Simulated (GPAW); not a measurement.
# GaAs (Amm2) in GPAW: convergence with plane-wave cutoff (eV)

Aim: find how far plane-wave cutoff (eV) must go before the results for GaAs settle, at r2SCAN. This setting moves, with any that are tied to it; all else stays.

Program: GPAW 26.7.0. These are calculated values, not measurements. Logs are shortened: lines on timing, memory, paths and dates and some standing lists are left out, and cuts for length are marked. The log counts tension as positive stress, the text compression.

## Step 1: The crystal as given

The structure is orthorhombic, space group Amm2 (No. 38). Conventional cell: a = 5.456 Å, b = 4.909 Å, c = 4.154 Å, α = 90.00°, β = 90.00°, γ = 90.00°. Around Ga (site symmetry mm2) lie 1 As at 1.84 Å. As (site symmetry mm2) is surrounded by 1 Ga at 1.84 Å.

The cell was built by a generator and needn't be a form met in nature.

## Step 2: With plane-wave cutoff (eV) 200

Input file run.py:

```python
from ase.dft.bandgap import bandgap
from ase.io import read, write
from ase.units import GPa
from gpaw import GPAW, PW

atoms = read('GaAs.xyz')

calc = GPAW(mode=PW(200),
            xc='MGGA_X_R2SCAN+MGGA_C_R2SCAN',
            kpts={'size': (4, 6, 6), 'gamma': True},
            occupations={'name': 'fermi-dirac', 'width': 0.05},
            nbands=11,
            convergence={'density': 1e-05, 'energy': 1e-05},
            maxiter=100,
            txt='gpaw.txt')
atoms.calc = calc
energy = atoms.get_potential_energy()
forces = atoms.get_forces()
stress = atoms.get_stress()
calc.write('gs.gpw')
write('result.traj', atoms)
print(f'Energy: {energy:.6f} eV')
print('Forces (eV/A):')
print(forces.round(4))
print('Stress (GPa):', (stress / GPa).round(3))
print('Fermi level:', round(calc.get_fermi_level(), 4), 'eV')
print(f'Gap: {bandgap(calc)[0]:.4f} eV, direct: {bandgap(calc, direct=True)[0]:.4f} eV')
```

Input file GaAs.xyz:

```xyz
2
Lattice="5.4563277200 0.0000000000 0.0000000000 0.0000000000 2.4542578700 2.0771624700 0.0000000000 -2.4542578700 2.0771624700" Properties=species:S:1:pos:R:3 pbc="T T T"
Ga     0.0000000000      0.0000000000      0.5733236787
As     0.0000000000      0.0000000000      2.8843477643
```

Potentials or basis: GPAW PAW data sets (gpaw-data 1.2.1), pw.

Run with:

```console
$ OMP_NUM_THREADS=1 python run.py
```

Wall time 13 s (1 thread of Arm Neoverse V1, shared host); peak memory 0.19 GiB.

Results:

| Quantity | Value |
| --- | --- |
| Free energy | -19.1115 eV |
| Pressure | 39.7 GPa |
| Largest force | 13.568 eV/Å |
| Band gap on the k mesh | none (metal or under the smearing width) |

## Step 3: With plane-wave cutoff (eV) 250

run.py, as its differences from that of step 2:

```diff
@@ -7,3 +7,3 @@
 
-calc = GPAW(mode=PW(200),
+calc = GPAW(mode=PW(250),
             xc='MGGA_X_R2SCAN+MGGA_C_R2SCAN',
```

GaAs.xyz is that of step 2.

Potentials or basis: GPAW PAW data sets (gpaw-data 1.2.1), pw.

Run with:

```console
$ OMP_NUM_THREADS=1 python run.py
```

Run time: 12 s. Hardware: 1 thread of Arm Neoverse V1, shared host; peak memory 0.2 GiB.

What came out:

```
Free energy            : -19.1261 eV
Pressure               : 39.8 GPa
Largest force          : 13.546 eV/Å
Band gap on the k mesh : none (metal or under the smearing width)
```

## Step 4: With plane-wave cutoff (eV) 300

run.py, as its differences from that of step 3:

```diff
@@ -7,3 +7,3 @@
 
-calc = GPAW(mode=PW(250),
+calc = GPAW(mode=PW(300),
             xc='MGGA_X_R2SCAN+MGGA_C_R2SCAN',
```

GaAs.xyz is that of step 3.

Run with:

```console
$ OMP_NUM_THREADS=1 python run.py
```

Run time: 18 s. Hardware: 1 thread of Arm Neoverse V1, shared host; peak memory 0.2 GiB.

Results:

| Item | Value |
| --- | --- |
| Free energy | -19.1232 eV |
| Pressure | 39.8 GPa |
| Largest force | 13.548 eV/Å |
| Band gap on the k mesh | none (metal or under the smearing width) |

## Step 5: With plane-wave cutoff (eV) 350

run.py, as its differences from that of step 4:

```diff
@@ -7,3 +7,3 @@
 
-calc = GPAW(mode=PW(300),
+calc = GPAW(mode=PW(350),
             xc='MGGA_X_R2SCAN+MGGA_C_R2SCAN',
```

GaAs.xyz is that of step 4.

Run with:

```console
$ OMP_NUM_THREADS=1 python run.py
```

It took 19 s on 1 thread of Arm Neoverse V1, shared host; peak memory 0.2 GiB.

What came out:

| Property | Result |
| --- | --- |
| Free energy | -19.1239 eV |
| Pressure | 39.8 GPa |
| Largest force | 13.547 eV/Å |
| Band gap on the k mesh | none (metal or under the smearing width) |

## Step 6: With plane-wave cutoff (eV) 400

run.py, as its differences from that of step 5:

```diff
@@ -7,3 +7,3 @@
 
-calc = GPAW(mode=PW(350),
+calc = GPAW(mode=PW(400),
             xc='MGGA_X_R2SCAN+MGGA_C_R2SCAN',
```

GaAs.xyz is that of step 5.

Potentials or basis: GPAW PAW data sets (gpaw-data 1.2.1), pw.

Run with:

```console
$ OMP_NUM_THREADS=1 python run.py
```

Wall time 22 s (1 thread of Arm Neoverse V1, shared host); peak memory 0.21 GiB.

What came out:

| Property | Result |
| --- | --- |
| Free energy | -19.1255 eV |
| Pressure | 39.8 GPa |
| Largest force | 13.546 eV/Å |
| Band gap on the k mesh | none (metal or under the smearing width) |

## Step 7: With plane-wave cutoff (eV) 500

run.py, as its differences from that of step 6:

```diff
@@ -7,3 +7,3 @@
 
-calc = GPAW(mode=PW(400),
+calc = GPAW(mode=PW(500),
             xc='MGGA_X_R2SCAN+MGGA_C_R2SCAN',
```

GaAs.xyz is that of step 6.

Run with:

```console
$ OMP_NUM_THREADS=1 python run.py
```

Run time: 42 s. Hardware: 1 thread of Arm Neoverse V1, shared host; peak memory 0.22 GiB.

It converged, with:

| Item | Value |
| --- | --- |
| Free energy | -19.1260 eV |
| Pressure | 39.8 GPa |
| Largest force | 13.547 eV/Å |
| Band gap on the k mesh | none (metal or under the smearing width) |

## Step 8: With plane-wave cutoff (eV) 600

run.py, as its differences from that of step 7:

```diff
@@ -7,3 +7,3 @@
 
-calc = GPAW(mode=PW(500),
+calc = GPAW(mode=PW(600),
             xc='MGGA_X_R2SCAN+MGGA_C_R2SCAN',
```

GaAs.xyz is that of step 7.

Run with:

```console
$ OMP_NUM_THREADS=1 python run.py
```

Wall time 33 s (1 thread of Arm Neoverse V1, shared host); peak memory 0.23 GiB.

It converged, with:

* Free energy: -19.1267 eV
* Pressure: 39.8 GPa
* Largest force: 13.547 eV/Å
* Band gap on the k mesh: none (metal or under the smearing width)

## Step 9: With plane-wave cutoff (eV) 800

run.py, as its differences from that of step 8:

```diff
@@ -7,3 +7,3 @@
 
-calc = GPAW(mode=PW(600),
+calc = GPAW(mode=PW(800),
             xc='MGGA_X_R2SCAN+MGGA_C_R2SCAN',
```

GaAs.xyz is that of step 8.

Potentials or basis: GPAW PAW data sets (gpaw-data 1.2.1), pw.

Run with:

```console
$ OMP_NUM_THREADS=1 python run.py
```

Run time: 66 s. Hardware: 1 thread of Arm Neoverse V1, shared host; peak memory 0.26 GiB.

Results (log left out):

```yaml
Free_energy: -19.1277 eV
Pressure: 39.8 GPa
Largest_force: 13.546 eV/Å
Band_gap_on_the_k_mesh: none (metal or under the smearing width)
```

## Step 10: With plane-wave cutoff (eV) 1000

run.py, as its differences from that of step 9:

```diff
@@ -7,3 +7,3 @@
 
-calc = GPAW(mode=PW(800),
+calc = GPAW(mode=PW(1000),
             xc='MGGA_X_R2SCAN+MGGA_C_R2SCAN',
```

GaAs.xyz is that of step 9.

Potentials or basis: GPAW PAW data sets (gpaw-data 1.2.1), pw.

Run with:

```console
$ OMP_NUM_THREADS=1 python run.py
```

gpaw.txt:

```text
__  _  _
 | _ |_)|_||  |
 |__||  | ||/\| - 26.7.0

Input parameters:
  mode=PW(ecut=1000.0),
  convergence={'density': 1e-05, 'energy': 1e-05},
  kpts=MonkhorstPack(size=(4, 6, 6), gamma=True),
  maxiter=100,
  nbands=11,
  occupations=Occupations(name='fermi-dirac', width=0.05),
  xc=XC(name='MGGA_X_R2SCAN+MGGA_C_R2SCAN')

Diagonalizing LCAO Hamiltonian
Converting LCAO to pw mode

       As

       Ga

Atoms  # Å, Bohr magnetons
|   | symbol |        x |        y |        z |    initial magnetic moments |
|---|--------|----------|----------|----------|-----------------------------|
| 0 |     Ga | 0.000000 | 0.000000 | 0.573324 | ( 0.0000,  0.0000,  0.0000) |
| 1 |     As | 0.000000 | 0.000000 | 2.884348 | ( 0.0000,  0.0000,  0.0000) |

Unit cell  # Å
| periodic |        x |         y |        z |  lengths |    angles |
|----------|----------|-----------|----------|----------|-----------|
|      yes | 5.456328 |  0.000000 | 0.000000 | 5.456328 | 99.514150 |
|      yes | 0.000000 |  2.454258 | 2.077162 | 3.215274 | 90.000000 |
|      yes | 0.000000 | -2.454258 | 2.077162 | 3.215274 | 90.000000 |

Number of symmetries: 4
Symmetry operations  # r_c * U_cc + t_c -> r_c
|   | kind |            matrix            |
|---|------|------------------------------|
| 0 |  E   |  1, 0, 0,  0, 1, 0,  0, 0, 1 |
| 1 |  σ   |  1, 0, 0,  0, 0, 1,  0, 1, 0 |
| 2 |  σ   | -1, 0, 0,  0, 1, 0,  0, 0, 1 |
| 3 |  C2  | -1, 0, 0,  0, 0, 1,  0, 1, 0 |

BZ-sampling:
  Number of BZ points: 144
  Number of IBZ points: 39

  Monkhorst-Pack size: [4, 6, 6]
  Monkhorst-Pack shift: [0.125, 0.08333333333333333, 0.08333333333333333]

K-points  # in reciprocal-cell coordinates
|     |                                coordinates |     weight |
|-----|--------------------------------------------|------------|
|   0 | (  0.00000000,   0.00000000,   0.00000000) | 0.00694444 |
|   1 | (  0.00000000,   0.16666667,  -0.16666667) | 0.01388889 |
|   2 | (  0.00000000,   0.16666667,   0.00000000) | 0.02777778 |
|   3 | (  0.00000000,   0.16666667,   0.16666667) | 0.01388889 |
|   4 | (  0.00000000,   0.33333333,  -0.33333333) | 0.01388889 |
|   5 | (  0.00000000,   0.33333333,  -0.16666667) | 0.02777778 |
|   6 | (  0.00000000,   0.33333333,   0.00000000) | 0.02777778 |
|   7 | (  0.00000000,   0.33333333,   0.16666667) | 0.02777778 |
|   8 | (  0.00000000,   0.33333333,   0.33333333) | 0.01388889 |
|   9 | (  0.00000000,   0.50000000,   0.00000000) | 0.01388889 |
| ... |                                            |            |
|  38 | (  0.50000000,   0.50000000,   0.50000000) | 0.00694444 |

Plane wave coefficients: 4028
Cutoff: 1000.0 eV

Spin-components: 1 (collinear spins)
Bands:           11
Projectors:      10
Spin-degeneracy: 2
Datatype:        complex128

Parallelization:
  kpt:    1
  domain: 1
  band:   1

Density:
  Valence electrons: 8.0
  Components: 1
  Grid points: [40 24 24]
  Charge: 0.0  # |e|

Potential:
  Grid points: [40 24 24]

species:
  Ga:
    name:    Gallium
    Z:       31.0
    valence: 3
    core:    28
    charge:  0.0  # [|e|]
    compensation charges:
      type: gauss
      rc: 0.37  # [Å]
      lmax: 2
    cutoffs:
      filter: 2.06  # [Å]
      core: 4.17  # [Å]
    projectors
    | kind |    occ | energy [eV] | rcut [Å] |
    |------|--------|-------------|----------|
    |   4s |  2.000 |      -8.945 |    1.164 |
    |   4p |  1.000 |      -2.580 |    1.164 |
    |    s |        |      18.266 |    1.164 |
    |    p |        |      24.631 |    1.164 |
    |    d |        |       0.000 |    1.164 |

    Using partial waves for Ga as LCAO basis

  As:
    name:    Arsenic
    Z:       33.0
    valence: 5
    core:    28
    charge:  0.0  # [|e|]
    compensation charges:
      type: gauss
      rc: 0.33  # [Å]
      lmax: 2
    cutoffs:
      filter: 1.87  # [Å]
      core: 2.96  # [Å]
    projectors
    | kind |    occ | energy [eV] | rcut [Å] |
    |------|--------|-------------|----------|
    |   4s |  2.000 |     -14.487 |    1.058 |
    |   4p |  3.000 |      -5.196 |    1.058 |
    |    s |        |      12.725 |    1.058 |
    |    p |        |      22.016 |    1.058 |
    |    d |        |       0.000 |    1.058 |

    Using partial waves for As as LCAO basis

Reference energy: -114387.645129  # eV

eigensolver:
  PPCG
  Converge bands: occupied
  niter=2

density mixing:
  MSR1-Mixer
  Pratt-step length: 0.05
  Maximum mixing coefficient: 0.75
  Old densities: 10
  SVD Regularization: 0.005
  Good broyden scale: 1.0
  Trust region scale: 1.0
  Backstep threshold: 4.0
  History deletion threshold: 6.0
  Fourier metric: weight=20.0, sigma=0.015

occupation numbers:
  Fermi-Dirac:
    width: 0.0500  # eV

poisson solver:
  ecut: 8000.0  # eV

xc functional:
  name: MGGA_X_R2SCAN+MGGA_C_R2SCAN with 2 nearest neighbor stencil

convergence criteria:
- Maximum integral of absolute [dens]ity change: 1e-05 electrons / valence electron
- Maximum [total energy] change in last 3 cyles: 1e-05 eV / valence electron
- Maximum integral of absolute [eigenst]ate change: 4e-08 eV^2 / valence electron
maximum number of iterations: 100

SCF iterations
|iter     | |      energy | eigst |  dens |
|---------|-|-------------|-------|-------|
|iter:   1| |  -20.209759 | +0.04 |       |
|iter:   2| |  -19.295518 | -1.61 | -0.94 |
|iter:   3| |  -19.127192 | -1.35 | -0.96 |
|iter:   4| |  -19.128910 | -2.52 | -1.52 |
|iter:   5| |  -19.127764 | -3.25 | -2.04 |
|iter:   6| |  -19.127942 | -4.23 | -2.59 |
|iter:   7| |  -19.127944 | -5.71 | -3.28 |
|iter:   8| |  -19.127943c| -7.01 | -3.95 |
|iter:   9| |  -19.127943c| -8.06c| -4.34 |
|iter:  10| |  -19.127943c| -8.27c| -4.90 |
|iter:  11| |  -19.127943c| -9.30c| -5.70c|

Converged in 11 steps
Energy contributions relative to reference atoms: (reference = -114387.645129)

Energy contributions:
  Kinetic:          93.846744
  Coulomb:         -78.641148
  Zero:              0.029135
  External:          0.000000
  Xc:              -34.362563
  Entropy:          -0.000223
  Spinorbit:         0.000000
  ----------------------------
  Free energy:     -19.128054
  Extrapolated:    -19.127943

dipole moment: (-32.038726, 0.000000, -3.840175)  # |e|*Ang

Fermi level: 3.048
Eigenvalues  # (at kpt = [0.000, 0.000, 0.000])
| band index |      eig [eV] | occ [0-2] |
|------------|---------------|-----------|
|          0 |       -12.169 |     2.000 |
|          1 |        -1.331 |     2.000 |
|          2 |         0.482 |     2.000 |
|          3 |         3.311 |     0.010 |
|          4 |         5.166 |     0.000 |
|          5 |         6.308 |     0.000 |
|          6 |         8.666 |     0.000 |
|          7 |        11.781 |     0.000 |
|          8 |        13.873 |     0.000 |
|          9 |        15.086 |     0.000 |
|         10 |        16.769 |     0.000 |

No gap
No difference between direct/indirect transitions

Forces  # eV/Ang
|       x |        y |         z |
|---------|----------|-----------|
| 0.00000 |  0.00000 |  13.54587 |  # Ga   0
| 0.00000 | -0.00000 | -13.54587 |  # As   1

Stress tensor  # eV/Ang^3
|        x |         y |         z |
|----------|-----------|-----------|
| 0.001982 |  0.000000 |  0.000000 |
| 0.000000 | -0.113218 |  0.000000 |
| 0.000000 |  0.000000 | -0.633126 |

# Writing to gs.gpw (mode='')
```

Run time: 88 s. Hardware: 1 thread of Arm Neoverse V1, shared host; peak memory 0.29 GiB.

Results:

* Free energy: -19.1281 eV
* Pressure: 39.8 GPa
* Largest force: 13.546 eV/Å
* Band gap on the k mesh: none (metal or under the smearing width)

## Step 11: Result

```csv
plane-wave cutoff (eV),"energy less the tightest run, at zero smearing (meV/atom)",pressure (GPa),largest force (eV/Å),SCF cycles,CPU time (s),peak memory (GiB)
200,8.26,39.69,13.568,11,13,0.19
250,0.98,39.84,13.546,11,12,0.2
300,2.42,39.83,13.548,11,18,0.2
350,2.07,39.75,13.547,11,19,0.2
400,1.27,39.76,13.546,11,22,0.21
500,1.01,39.76,13.547,11,42,0.22
600,0.68,39.76,13.547,11,33,0.23
800,0.18,39.75,13.546,11,66,0.26
1000,0.00,39.75,13.546,11,88,0.29
```

Against the tightest run, the energy stays within 1 meV/atom from 600 on; the pressure stays within 0.1 GPa from 200 on; the largest force stays within 0.005 eV/Å from 250 on. The tightest run that finished is the yardstick and may itself not be fully converged.

Caveats: the pressure on the cell as given is tens of GPa; the PAW data sets were made with another functional, which shifts forces and pressure a little.
